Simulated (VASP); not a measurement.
# AlN in VASP: density of states with PBE+D3(BJ)

Aim: the density of states of AlN with PBE+D3(BJ).

Everything below comes from runs of VASP 6.6.1. Logs are shortened: lines on timing, memory, paths and dates and some standing lists are left out, and cuts for length are marked.

### 1 The structure

The cell holds a slab with vacuum, 2 atoms: a = 3.121 Å, b = 3.121 Å, c = 28.000 Å, α = 90.00°, β = 90.00°, γ = 120.00°.

The cell was built by a generator and needn't be a form met in nature.

### 2 Density of states, PBE+D3(BJ)

POSCAR reads:

```
AlN
1.0
    3.1214342925      0.0000000000      0.0000000000
   -1.5607171463      2.7032413935      0.0000000000
    0.0000000000      0.0000000000     28.0000000000
Al N
1 1
Direct
    0.3333333333      0.6666666667      0.5000000000
    0.6666666667      0.3333333333      0.5000000000
```

INCAR.step1 reads:

```
  PREC = Accurate
  ENCUT = 520
  EDIFF = 1E-6
  ISMEAR = 0
  SIGMA = 0.02
  LREAL = F
  LASPH = T
  NELM = 100
  ALGO = Normal
  ISIF = 2
  LWAVE = F
  LCHARG = T
  LDIPOL = T
  IDIPOL = 3
  DIPOL = 0.5 0.5 0.500
  GGA = PE
  IVDW = 12
  NBANDS = 11
```

KPOINTS.step1 reads:

```
regular mesh
0
Gamma
  9 9 1
```

INCAR.step2 reads:

```
  PREC = Accurate
  ENCUT = 520
  EDIFF = 1E-6
  ISMEAR = -5
  SIGMA = 0.02
  LREAL = F
  LASPH = T
  NELM = 100
  ALGO = Normal
  ISIF = 2
  LWAVE = F
  LCHARG = F
  LDIPOL = T
  IDIPOL = 3
  DIPOL = 0.5 0.5 0.500
  GGA = PE
  IVDW = 12
  LORBIT = 11
  NEDOS = 2001
  ICHARG = 11
```

KPOINTS.step2 reads:

```
regular mesh
0
Gamma
  14 14 1
```

Potentials or basis: VASP PAW PBE potentials, release 64 (Al, N).

The run is started by

```sh
$ cat potpaw_PBE.64/Al/POTCAR potpaw_PBE.64/N/POTCAR > POTCAR
$ cp INCAR.step1 INCAR
$ cp KPOINTS.step1 KPOINTS
$ mpirun -np 1 vasp_std > vasp.out
$ cp INCAR.step2 INCAR
$ cp KPOINTS.step2 KPOINTS
$ mpirun -np 1 vasp_std > vasp.out
```

OUTCAR:

```text
PREC = Accurate
   ENCUT = 520
   EDIFF = 1E-6
   ISMEAR = -5
   LREAL = F
   LASPH = T
   NELM = 100
   ISIF = 2
   GGA = PE
   IVDW = 12
   LORBIT = 11
   ICHARG = 11
 IVDW          = 12

 ion  position               nearest neighbor table
   1  0.333  0.667  0.500-   2 1.80   2 1.80   2 1.80
   2  0.667  0.333  0.500-   1 1.80   1 1.80   1 1.80

  LATTYP: Found a hexagonal cell.
 ALAT       =     3.1214342925
 C/A-ratio  =     8.9702352753

  Lattice vectors:

 A1 = (   3.1214342925,   0.0000000000,   0.0000000000)
 A2 = (  -1.5607171463,   2.7032413935,   0.0000000000)
 A3 = (   0.0000000000,   0.0000000000,  28.0000000000)

Analysis of symmetry for initial positions (statically):
=====================================================================
 Subroutine PRICEL returns:
 Original cell was already a primitive cell.

 Routine SETGRP: Setting up the symmetry group for a
 hexagonal supercell.

 Subroutine GETGRP returns: Found 12 space group operations
 (whereof 12 operations were pure point group operations)
 out of a pool of 24 trial point group operations.

The static configuration has the point symmetry D_3h.

Analysis of symmetry for dynamics (positions and initial velocities):
=====================================================================
 Subroutine PRICEL returns:
 Original cell was already a primitive cell.

 Routine SETGRP: Setting up the symmetry group for a
 hexagonal supercell.

 Subroutine GETGRP returns: Found 12 space group operations
 (whereof 12 operations were pure point group operations)
 out of a pool of 24 trial point group operations.

The dynamic configuration has the point symmetry D_3h.

 Subroutine INISYM returns: Found 12 space group operations
 (whereof 12 operations are pure point group operations),
 and found     1 'primitive' translations

----------------------------------------------------------------------------------------

                                     Primitive cell

  volume of cell :     236.2637

  direct lattice vectors                    reciprocal lattice vectors
     3.121434293  0.000000000  0.000000000     0.320365546  0.184963134  0.000000000
    -1.560717146  2.703241393  0.000000000     0.000000000  0.369926268  0.000000000
     0.000000000  0.000000000 28.000000000     0.000000000  0.000000000  0.035714286

  length of vectors
     3.121434293  3.121434292 28.000000000     0.369926268  0.369926268  0.035714286

  position of ions in fractional coordinates (direct lattice)
     0.333333333  0.666666667  0.500000000
     0.666666667  0.333333333  0.500000000

  ion indices of the primitive-cell ions
   primitive index   ion index
                 1           1
                 2           2

----------------------------------------------------------------------------------------

 KPOINTS: regular mesh

Automatic generation of k-mesh.
 Grid dimensions read from file:
 generate k-points for:   14   14    1

 Generating k-lattice:

  Cartesian coordinates                     Fractional coordinates (reciprocal lattice)
     0.022883253  0.013211652  0.000000000     0.071428571  0.000000000  0.000000000
     0.000000000  0.026423305  0.000000000     0.000000000  0.071428571  0.000000000
     0.000000000  0.000000000  0.035714286     0.000000000  0.000000000  1.000000000

  Length of vectors
     0.026423305  0.026423305  0.035714286

  Shift w.r.t. Gamma in fractional coordinates (k-lattice)
     0.000000000  0.000000000  0.000000000

 TETIRR: Found    105 inequivalent tetrahedra from     1176

 Subroutine IBZKPT returns following result:
 ===========================================

 Found     24 irreducible k-points:

 Following reciprocal coordinates:
            Coordinates               Weight
  0.000000  0.000000  0.000000      1.000000
  0.071429  0.000000  0.000000      6.000000
  0.142857  0.000000  0.000000      6.000000
  0.214286  0.000000  0.000000      6.000000
  0.285714 -0.000000  0.000000      6.000000
  0.357143  0.000000  0.000000      6.000000
[... 16 lines left out ...]
  0.285714  0.285714  0.000000      6.000000
  0.357143  0.285714  0.000000      6.000000
   k-points           NKPTS =     24   k-points in BZ     NKDIM =     24   number of bands    NBANDS=      8
   number of dos      NEDOS =   2001   number of ions     NIONS =      2
   total plane-waves  NPLWV = 120960
   dimension x,y,z NGX =    24 NGY =   24 NGZ =  210
   dimension x,y,z NGXF=    48 NGYF=   48 NGZF=  420
   ions per type =               1   1
   NGX,Y,Z   is equivalent  to a cutoff of  12.78, 12.78, 12.47 a.u.
   NGXF,Y,Z  is equivalent  to a cutoff of  25.56, 25.56, 24.94 a.u.
 SYSTEM =  unknown system
   PREC   = accura    normal or accurate (medium, high low for compatibility)
   ISTART =      0    job   : 0-new  1-cont  2-samecut
   ICHARG =     11    charge: 1-file 2-atom 10-const
   ISPIN  =      1    spin polarized calculation?
   LNONCOLLINEAR =      F non collinear calculations
   LSORBIT =      F    spin-orbit coupling
   LASPH  =      T    aspherical Exc in radial PAW
   ENCUT  =  520.0 eV  38.22 Ry    6.18 a.u.   5.80  5.80 52.06*2*pi/ulx,y,z
   NELM   =    100;   NELMIN=  2; NELMDL=  0     # of ELM steps
   EDIFF  = 0.1E-05   stopping-criterion for ELM
   LREAL  =      F    real-space projection
   EDIFFG = 0.1E-04   stopping-criterion for IOM
   NSW    =      0    number of steps for IOM
   IBRION =     -1    ionic relax: 0-MD 1-quasi-New 2-CG
   NFREE  =      0    steps in history (QN), initial steepest desc. (CG)
   ISIF   =      2    stress and relaxation
   ISYM   =      2    0-nonsym 1-usesym 2-fastsym
   POTIM  = 0.5000    time-step for ionic-motion
   TEBEG  =    0.0;   TEEND  =   0.0 temperature during run
   PSTRESS=    0.0 pullay stress
   NELECT =       8.0000    total number of electrons
   NUPDOWN=      -1.0000    fix difference up-down
   EMIN   =  10.00;   EMAX   =-10.00  energy-range for DOS
   EFERMI =   0.00;   METHOD = LEGACY
   ISMEAR =    -5;   SIGMA  =   0.02  broadening in eV -4-tet -1-fermi 0-gaus
   EFERMI_NEDOS =   21; number of points for ismear=-14 and -15
   IALGO  =     38    algorithm
   IMIX   =      4    mixing-type and parameters
     AMIX     =   0.40;   BMIX     =  1.00
     AMIX_MAG =   1.60;   BMIX_MAG =  1.00
  volume/ion in A,a.u.               =     118.13       797.19
  Fermi-wavevector in a.u.,A,eV,Ry     =   0.529630  1.000855  3.816540  0.280508
  Thomas-Fermi vector in A             =   1.551816
   LORBIT       =     11    0 simple, 1 ext, 2 COOP (PROOUT), +10 PAW based schemes
   GGA     = PE    functional components
   LHFCALC =     F    Hartree Fock is set to
   AEXX    =    0.0000 exact exchange contribution
   IVDW    =    12    specifies the selected vdW correction
   LEPSILON=     F    determine dielectric tensor
   LRPA    =     F    only Hartree local field effects (RPA)
 non-spin polarized calculation
 Fermi weights with tetrahedron method with Bloechl corrections
  energy-cutoff  :      520.00
  volume of cell :      236.26
 maximum number of plane-waves:      6402
 NGX is ok and might be reduce to    24

 number of electron       7.9999998 magnetization

 dipolmoment           0.000000      0.000000      0.000000 electrons x Angstroem

 Free energy of the ion-electron system (eV)
  ---------------------------------------------------
  ext. energy  EPLUGINS =         0.00000000
  ---------------------------------------------------
  free energy    TOTEN  =       -13.86847307 eV

  energy without entropy =      -13.86847307  energy(sigma->0) =      -13.86847307

 E-fermi :  -4.3257     XC(G=0):  -1.5017

 val. band max:       -4.3302659206   @ k =   0.3571   0.2857   0.0000
 cond. band min:      -1.3886020460   @ k =   0.0000   0.0000   0.0000
 fundamental gap:      2.9416638746
 Fermi energy:        -4.3257134097

 k-point     1 :       0.0000    0.0000    0.0000
  band No.  band energies     occupation
      1     -18.0068      2.00000
      2      -6.5765      2.00000
      3      -5.0196      2.00000
      4      -5.0196      2.00000
      5      -1.3886      0.00000
      6       0.5608      0.00000
      7       0.9985      0.00000
      8       1.3443      0.00000

 k-point     2 :       0.0714    0.0000    0.0000
  band No.  band energies     occupation
      1     -17.9516      2.00000
      2      -6.5063      2.00000
      3      -5.3073      2.00000
      4      -5.0612      2.00000
      5      -1.1936      0.00000
      6       0.6448      0.00000
      7       1.1074      0.00000
      8       1.4632      0.00000

 k-point     3 :       0.1429    0.0000    0.0000
  band No.  band energies     occupation
      1     -17.7916      2.00000
      2      -6.3001      2.00000
      3      -6.0065      2.00000
      4      -5.1742      2.00000
      5      -0.7245      0.00000
      6       0.8837      0.00000
      7       1.4293      0.00000
      8       1.7701      0.00000

 k-point     4 :       0.2143    0.0000    0.0000
  band No.  band energies     occupation
      1     -17.5440      2.00000
      2      -6.8687      2.00000
      3      -5.9734      2.00000
      4      -5.3296      2.00000
      5      -0.1187      0.00000
      6       1.2195      0.00000
      7       1.9575      0.00000
      8       2.2447      0.00000

 k-point     5 :       0.2857   -0.0000    0.0000
  band No.  band energies     occupation
      1     -17.2418      2.00000
      2      -7.7279      2.00000
      3      -5.5581      2.00000
      4      -5.4925      2.00000
      5       0.5640      0.00000
      6       1.4804      0.00000
      7       2.6842      0.00000
      8       2.8793      0.00000

 k-point     6 :       0.3571    0.0000    0.0000
  band No.  band energies     occupation
      1     -16.9373      2.00000
      2      -8.4640      2.00000
      3      -5.6316      2.00000
      4      -5.1150      2.00000
      5       1.2398      0.00000
      6       1.4249      0.00000
      7       3.4654      0.00000
      8       3.6676      0.00000

 k-point     7 :       0.4286    0.0000    0.0000
  band No.  band energies     occupation
      1     -16.7031      2.00000
      2      -8.9688      2.00000
      3      -5.7241      2.00000
      4      -4.7502      2.00000
      5       1.1549      0.00000
      6       1.7141      0.00000
      7       3.7763      0.00000
      8       4.6018      0.00000
[... 133 lines left out ...]
 k-point    20 :       0.2143    0.2143    0.0000
  band No.  band energies     occupation
      1     -16.8639      2.00000
      2      -8.2019      2.00000
      3      -6.4101      2.00000
      4      -5.0106      2.00000
      5       1.5977      0.00000
      6       1.7331      0.00000
      7       3.8444      0.00000
      8       3.8919      0.00000

 k-point    21 :       0.2857    0.2143    0.0000
  band No.  band energies     occupation
      1     -16.6372      2.00000
      2      -8.4948      2.00000
      3      -6.8229      2.00000
      4      -4.6595      2.00000
      5       1.5379      0.00000
      6       2.5589      0.00000
      7       4.4349      0.00000
      8       4.7099      0.00000

 k-point    22 :       0.3571    0.2143    0.0000
  band No.  band energies     occupation
      1     -16.5032      2.00000
      2      -8.6532      2.00000
      3      -7.0575      2.00000
      4      -4.4413      2.00000
      5       1.4747      0.00000
      6       3.1799      0.00000
      7       4.4282      0.00000
      8       4.6675      0.00000

 k-point    23 :       0.2857    0.2857    0.0000
  band No.  band energies     occupation
      1     -16.4880      2.00000
      2      -8.4364      2.00000
      3      -7.3934      2.00000
      4      -4.4202      2.00000
      5       1.6169      0.00000
      6       3.3588      0.00000
      7       4.4248      0.00000
      8       4.6146      0.00000

 k-point    24 :       0.3571    0.2857    0.0000
  band No.  band energies     occupation
      1     -16.4332      2.00000
      2      -8.3318      2.00000
      3      -7.6818      2.00000
      4      -4.3303      2.00000
      5       1.6760      0.00000
      6       3.7151      0.00000
      7       4.1239      0.00000
      8       4.7540      0.00000

------------------------ aborting loop because EDIFF is reached ----------------------------------------

 vacuum level on the upper side and lower side of the slab       (xc-potential included)        -0.013        -0.013

 Edisp (eV)   -0.18490

 E8    (eV) :    -0.0761

  FORCE on cell =-STRESS in cart. coord.  units (eV):
  Direction    XX          YY          ZZ          XY          YZ          ZX
  --------------------------------------------------------------------------------------
  -------------------------------------------------------------------------------------
  Total      -0.02782    -0.02782    -0.01199     0.00000    -0.00000    -0.00000
  in kB      -0.18867    -0.18867    -0.08129     0.00000    -0.00000    -0.00000
  external pressure =       -0.15 kB  Pullay stress =        0.00 kB

 VOLUME and BASIS-vectors are now :
 -----------------------------------------------------------------------------
  energy-cutoff  :      520.00
  volume of cell :      236.26
      direct lattice vectors                 reciprocal lattice vectors
     3.121434293  0.000000000  0.000000000     0.320365546  0.184963134  0.000000000
    -1.560717146  2.703241393  0.000000000     0.000000000  0.369926268  0.000000000
     0.000000000  0.000000000 28.000000000     0.000000000  0.000000000  0.035714286

 POSITION                                       TOTAL-FORCE (eV/Angst)
 -----------------------------------------------------------------------------------
     -0.00000      1.80216     14.00000        -0.000000      0.000000      0.000000
      1.56072      0.90108     14.00000         0.000000      0.000000      0.000000
 -----------------------------------------------------------------------------------
    total drift:                               -0.000405      0.000234      0.000000

  FREE ENERGIE OF THE ION-ELECTRON SYSTEM (eV)
  ---------------------------------------------------
  free  energy   TOTEN  =       -14.0533756288 eV

  energy  without entropy=      -14.0533756288  energy(sigma->0) =      -14.05337563

 vacuum level on the upper side and lower side of the slab         0.996         0.996

 total charge

# of ion       s       p       d       tot
------------------------------------------
    1        0.394   0.447   0.000   0.841
    2        1.228   2.609   0.000   3.836
--------------------------------------------------
tot          1.622   3.056   0.000   4.678
```

Run time: 86 s. Hardware: 1 thread of Intel Xeon Platinum 8488C (Sapphire Rapids), shared host; peak memory 0.34 GiB.

Results:

```yaml
Valence_electrons_inside_the_program's_atomic_spheres: Al 0.84; N 3.84
Dispersion_energy_per_atom: -0.092 eV
```

Levels at points of the mesh, in eV from the valence-band top:
```
           k point  band 2  band 3  band 4  band 5  band 6  band 7
(0.00, 0.00, 0.00)   -2.25   -0.69   -0.69    2.94    4.89    5.33
(0.50, 0.00, 0.00)   -4.82   -1.43   -0.27    5.34    6.19    8.36
```

States per cell in windows of 1 eV (zero at the valence-band top; states under -8 eV left out):
```csv
from (eV),total,N2_p,Al1_p,Al1_s,N2_s,Al1_d,N2_d
-8.0,0.00,0.00,0.00,0.00,0.00,0.00,0.00
-7.0,0.00,0.00,0.00,0.00,0.00,0.00,0.00
-6.0,0.00,0.00,0.00,0.00,0.00,0.00,0.00
-5.0,1.01,0.35,0.04,0.17,0.01,0.00,0.00
-4.0,0.58,0.22,0.03,0.07,0.02,0.00,0.00
-3.0,0.92,0.38,0.08,0.05,0.01,0.00,0.00
-2.0,1.93,0.91,0.18,0.02,0.01,0.00,0.00
-1.0,1.49,0.72,0.05,0.00,0.00,0.00,0.00
0.0,0.00,0.00,0.00,0.00,0.00,0.00,0.00
1.0,0.00,0.00,0.00,0.00,0.00,0.00,0.00
2.0,0.00,0.00,0.00,0.00,0.00,0.00,0.00
3.0,0.25,0.01,0.00,0.01,0.02,0.00,0.00
4.0,0.41,0.03,0.00,0.01,0.02,0.00,0.00
5.0,2.75,0.21,0.20,0.02,0.03,0.00,0.00
6.0,1.35,0.06,0.01,0.05,0.03,0.00,0.00
7.0,1.17,0.05,0.01,0.03,0.01,0.00,0.00
```
